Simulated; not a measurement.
# SnTe-SnSe mixtures: a scan of ordered alloys across composition

With the program through its Python package.

Interactive session:
```pycon
>>> from collections import Counter
>>> import warnings
>>> import dft as az
>>> import numpy as np
>>> def rocksalt(first, second, a):
...     return (
...         az.Lattice.fcc(a)
...         .space_group(225)
...         .atom(first, (0, 0, 0))
...         .atom(second, (0.5, 0.5, 0.5))
...         .primitive()
...     )
...
>>> A_FIRST, A_LAST = 6.3, 6.02
>>> def run_phase(name, crystal):
...     calc = (
...         crystal.calculation()
...         .functional(az.Functional.R2SCAN)
...         .basis(41 * az.Ry)
...         .kpoints(spacing=0.3)
...         .occupations("cold", width=0.01)
...         .band_table()
...     )
...     calc = calc.relax(force_tolerance=0.02, cell=True)
...     return calc.run(threads=1, backend="cpu")
...
>>> def relaxed_twice(name, crystal):
...     # the second pass draws mesh and plane waves anew for the relaxed cell
...     first = run_phase(name, crystal)
...     again = az.Crystal(lattice=az.Lattice.of(first.lattice.cell_ang))
...     for site in first.report["lattice"]["sites"]:
...         again = again.atom(site["symbol"], site["position_frac"])
...     return run_phase(name, again)
...
>>> def volume_per_atom(outcome):
...     return abs(np.linalg.det(outcome.lattice.cell_ang)) / len(outcome.lattice.sites)
...
>>> def counts(outcome):
...     return Counter(site.symbol for site in outcome.lattice.sites)
...
>>> def gap_ev(outcome):
...     # nan where the run reports no band edges: a metal, overlapping bands, or a gap that is small against the smearing
...     edges = outcome.report.get("band_edges_ev")
...     return edges[1] - edges[0] if edges else float("nan")
...
>>> warnings.simplefilter("ignore", az.DeckWarning)
>>> # ordered cells: the first k mixed sites take the second element
>>> phases = {}
>>> for k in range(4 + 1):
...     a = A_FIRST + (A_LAST - A_FIRST) * k / 4
...     cell = rocksalt("Sn", "Te", a).conventional().resolved()
...     sites = [site.position for site in cell.sites if site.symbol == "Te"]
...     for position in sites[:k]:
...         cell = cell.substitution("Se", at=position, replaces="Te")
...     phases[f"Te{4 - k}Se{k}"] = cell.resolved()
...
>>> done = {name: relaxed_twice(name, crystal) for name, crystal in phases.items()}
>>> # mixing quantities against the straight line between the end members, both on this lattice
>>> x = {name: counts(o)["Se"] / (counts(o)["Te"] + counts(o)["Se"]) for name, o in done.items()}
>>> first, last = min(x, key=x.get), max(x, key=x.get)
>>> energy = {name: o.report["energy_sigma0_ev"] / len(o.lattice.sites) for name, o in done.items()}
>>> volume = {name: volume_per_atom(o) for name, o in done.items()}
>>> rows = []
>>> for name in sorted(done, key=x.get):
...     line = lambda table: (1 - x[name]) * table[first] + x[name] * table[last]
...     rows.append((name, x[name], 1000 * (energy[name] - line(energy)), volume[name], 100 * (volume[name] / line(volume) - 1), gap_ev(done[name])))
...
>>> print("      cell       x(Se)  E_mix (meV/atom)  V (A^3/atom)  excess V (%)    gap (eV)")
      cell       x(Se)  E_mix (meV/atom)  V (A^3/atom)  excess V (%)    gap (eV)
>>> for row in rows:
...     print(f"{str(row[0]):>10}  {row[1]:10.3f}  {row[2]:+16.1f}  {row[3]:12.3f}  {row[4]:+12.2f}  {row[5]:10.2f}")
...
    Te4Se0       0.000              +0.0        32.286         +0.00        0.13
    Te3Se1       0.250             +22.8        31.088         +0.30        0.12
    Te2Se2       0.500             +32.2        29.806         +0.34        0.17
    Te1Se3       0.750             +25.8        28.481         +0.24        0.19
    Te0Se4       1.000              +0.0        27.124         +0.00        0.48
>>> xs, gaps = np.array([row[1] for row in rows]), np.array([row[5] for row in rows])
>>> bow = xs * (1 - xs)
>>> if np.isfinite(gaps).all():
...     print("bowing parameter of these cells", round(float(bow @ ((1 - xs) * gaps[0] + xs * gaps[-1] - gaps) / (bow @ bow)), 2), "eV")
...
bowing parameter of these cells 0.68 eV
```

Notes:
- Spin-orbit coupling, left out here, can change this gap by several tenths of an eV, and inverted bands can meet off the mesh.
- Levels are Kohn-Sham eigenvalues on this mesh, without spin-orbit coupling.
- These are small ordered cells, with both end members on the same lattice, which need not be their own; they aren't random solutions. Differences under about 40 meV an atom lie within the error of mesh and functional.
- The cells are prototypes set up for this calculation and needn't exist.
- Finished in 30 min on 1 thread of Arm Neoverse N1, on a shared host, peak memory 1.3 GiB.
